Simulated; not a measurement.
# Structures of SnSbTe: which is lowest?

Plane-wave DFT with scalar-relativistic PAW potentials, cutoff 420 eV, Γ-centred meshes chosen by cell and gap, Gaussian smearing with energies taken to zero width. Every cell was relaxed (cell and atoms) in a run of its own, within the symmetry of its start. Functional: PBE.

Relaxed structures (starts from databases or built by putting these elements on another compound's sites):
A. P4/nmm, 6 atoms in the computed cell, a = 4.325 Å, c = 9.959 Å; sites (symmetry × multiplicity) Sn 4mm × 2, Sb -4m2 × 2, Te 4mm × 2; start: built
B. P4/nmm, 6 atoms in the computed cell, a = 5.391 Å, c = 7.567 Å; sites (symmetry × multiplicity) Sn 4mm × 2, Sb 4mm × 2, Te -4m2 × 2; start: built

Q: Rank them by energy. Could pressure change the order?

A:
| structure | group | E − E(lowest) (meV/atom) | V (Å³/atom) | gap on mesh (eV) |
| --- | --- | --- | --- | --- |
| A | P4/nmm | 0.0 | 31.05 | 0.00 |
| B | P4/nmm | 208 | 36.65 | 0.00 |

A is lowest, 208 meV/atom under B. The lowest is also the densest of these, so pressure wouldn't bring one of the others in at first order. Other structures may lie lower than all of these, and vibrations aren't counted.

Spin-orbit coupling is left out, which matters for the bands of heavy elements.

Run times: of two timed runs behind this (PBE cell relaxation; inputs of 6 atoms), the shorter took 1.9 min of wall time and the longer 3 min, on one thread of Arm Neoverse V1. Launch command: `dft run input.yaml --threads 1 --pin off --max-ram 2560MiB --backend cpu --events-out ev --progress --plain --runs-dir out`. The hosts were shared with other jobs. The program was a development build.
